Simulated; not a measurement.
Computed with DFT PBE, scalar-relativistic, plane waves, PAW. All cells share a 420 eV cutoff and Γ-centred k meshes spaced at most about 0.3 Å⁻¹ (about 0.25 or finer for metals, 2π included). No spin polarisation.

Energies over the elements count from the elements' standard structures at the same level (F₂ as a molecule), with no fitted energy shifts.

All energies are static (0 K, no zero-point motion). Larger cells and other orderings weren't all tried, so the list isn't exhaustive.

A search for La3F gave 6 distinct relaxed structures. Coordination counts La atoms around F (those within 1.25 times the shortest such distance or 1.15 times the sum of covalent radii, 1.27 where that leaves under three; a plus sign parts nearer from farther groups; the shortest distance is added where it exceeds 1.18 times the sum of covalent radii). Cells relaxed within their symmetry can be saddle points.

Problem. What is the best candidate for La3F?

Solution. The one with the anti-ReO3 type, space group Pm-3m (No. 221), reached from: AlF3 type (Pm-3m). It has a = 5.160 Å, 34.4 Å³/atom, no gap on the mesh. La has 2 F at 2.58 Å and 8 La at 3.65 Å; F is surrounded by 6 La at 2.58 Å. Its energy over the elements is −0.70 eV/atom. It lies below the elements, which doesn't yet make it stable against other compounds or structures. An observed structure of this formula, if there is one, may be missing.

```cif
data_structure
_symmetry_space_group_name_H-M 'Pm-3m'
_symmetry_Int_Tables_number 221
_cell_length_a 5.1602
_cell_length_b 5.1602
_cell_length_c 5.1602
_cell_angle_alpha 90.000
_cell_angle_beta 90.000
_cell_angle_gamma 90.000
_cell_volume 137.41
loop_
_atom_site_label
_atom_site_type_symbol
_atom_site_symmetry_multiplicity
_atom_site_Wyckoff_symbol
_atom_site_fract_x
_atom_site_fract_y
_atom_site_fract_z
_atom_site_occupancy
La1 La 3 d 0.00000 0.00000 0.50000 1
F1 F 1 a 0.00000 0.00000 0.00000 1
```

Problem. How much higher is the Pm-3m structure with 28.5 Å³/atom and coordination F 12 from 3.4 Å (reached from: Pm3Ge type (Pm-3m))?

Solution. 0.33 eV/atom. It has no gap on its mesh.

Problem. How much higher is the P4/mmm structure with 28.7 Å³/atom and coordination F 8+4 from 3.4 Å (reached from: Fe3Pt type (P4/mmm))?

Solution. 58 meV/atom. It has no gap on its mesh.
